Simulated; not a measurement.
Computed with an electronic-structure code, DFT PBE, scalar-relativistic, plane waves, PAW. Cutoff 420 eV, Γ-centred meshes of about 0.25 Å⁻¹ or finer for metals and 0.3 Å⁻¹ for insulators (2π included), Gaussian smearing. No spin polarisation.

Temperature and zero-point effects are left out.

Compare these two cells of Zr₂ScF₃, each relaxed at this level.

1.

Space group I4/mmm (No. 139). a = 3.116 Å, b = 3.116 Å, c = 20.590 Å, α = 90.00°, β = 90.00°, γ = 90.00°
| atom | site | symmetry | x | y | z |
| --- | --- | --- | --- | --- | --- |
| Zr | 4e | 4mm | 0.0000 | 0.0000 | 0.3011 |
| Sc | 2a | 4/mmm | 0.0000 | 0.0000 | 0.0000 |
| F | 2b | 4/mmm | 0.5000 | 0.5000 | 0.0000 |
| F | 4e | 4mm | 0.5000 | 0.5000 | 0.4033 |

2.

Space group P3m1 (No. 156). a = 3.426 Å, b = 3.426 Å, c = 10.990 Å, α = 90.00°, β = 90.00°, γ = 120.00°
```json
{"atom": "Zr", "site": "1c", "symmetry": "3m.", "x": "0.6667", "y": "0.3333", "z": "0.3250"}
{"atom": "Zr", "site": "1b", "symmetry": "3m.", "x": "0.3333", "y": "0.6667", "z": "0.1099"}
{"atom": "Sc", "site": "1b", "symmetry": "3m.", "x": "0.3333", "y": "0.6667", "z": "0.6245"}
{"atom": "F", "site": "1a", "symmetry": "3m.", "x": "0.0000", "y": "0.0000", "z": "0.5878"}
{"atom": "F", "site": "1c", "symmetry": "3m.", "x": "0.6667", "y": "0.3333", "z": "0.7177"}
{"atom": "F", "site": "1a", "symmetry": "3m.", "x": "0.0000", "y": "0.0000", "z": "0.9972"}
```

Question: Which is lower in energy, and by how much?

Answer: Cell 2 is lower, by 122 meV/atom. Cell 1 has space group I4/mmm (No. 139), 16.7 Å³/atom and no gap on its mesh; cell 2 has space group P3m1 (No. 156), 18.6 Å³/atom and no gap. Counting F atoms around Sc and Zr (those within 1.25 times the shortest such distance or 1.15 times the sum of covalent radii; a plus sign parts nearer from farther groups; the shortest distance is added where it is long for a bond; a slash parts the counts of unlike sites), cell 1 has Zr 4 from 3.0 Å, Sc 2+4 and cell 2 has Zr 3/3+4 from 3.5 Å, Sc 3+3. In cell 1, around Zr lie 8 Zr at 3.05–3.12 Å and 4 F at 3.05 Å; around Sc lie 2 F at 1.99 Å, 4 F at 2.20 Å and 4 Sc at 3.12 Å; F on a site of symmetry 4/mmm has 4 Sc at 2.20 Å; 1 more site not described. In cell 2, around Zr on its first site lie 3 Zr at 3.08 Å, 6 Zr at 3.43 Å and 3 F at 3.50 Å; Sc is surrounded by 3 F at 2.02 Å and 3 F at 2.23 Å; F on its first site is surrounded by 3 Sc at 2.02 Å, 3 F at 2.44 Å, 6 F at 3.43 Å and 3 Zr at 3.50 Å; 3 more sites not described. Both come from trial cells of a structure search, whose lowest cell (P31m, 18.1 Å³/atom) lies 91 meV/atom below the lower of the two.

No dispersion correction is applied, so the spacing and binding between layers, chains or molecules are poorly described (P3m1), and this can change margins and order among such cells. Trial moments fell under 0.15 μB along the way in I4/mmm and P3m1; another start might hold them. Cells relaxed within their symmetry can be saddle points. Some structure types and database cells were kept out of the candidates from the start, so a known form may be missing.

Wall times, where recorded: PBE single point (2 runs, 6 atoms), 13 to 27 s each; PBE cell relaxation (3 runs, 6 to 12 atoms), 2.7 to 8.5 min each. They ran on one thread of Intel Xeon 6975P-C (Granite Rapids). Launch command: `dft run input.yaml --threads 1 --pin off --max-ram 2560MiB --backend cpu --events-out ev --progress --plain --runs-dir out`. The times give a sense of scale, and aren't a controlled comparison. The hosts were shared, and the program was a development build.
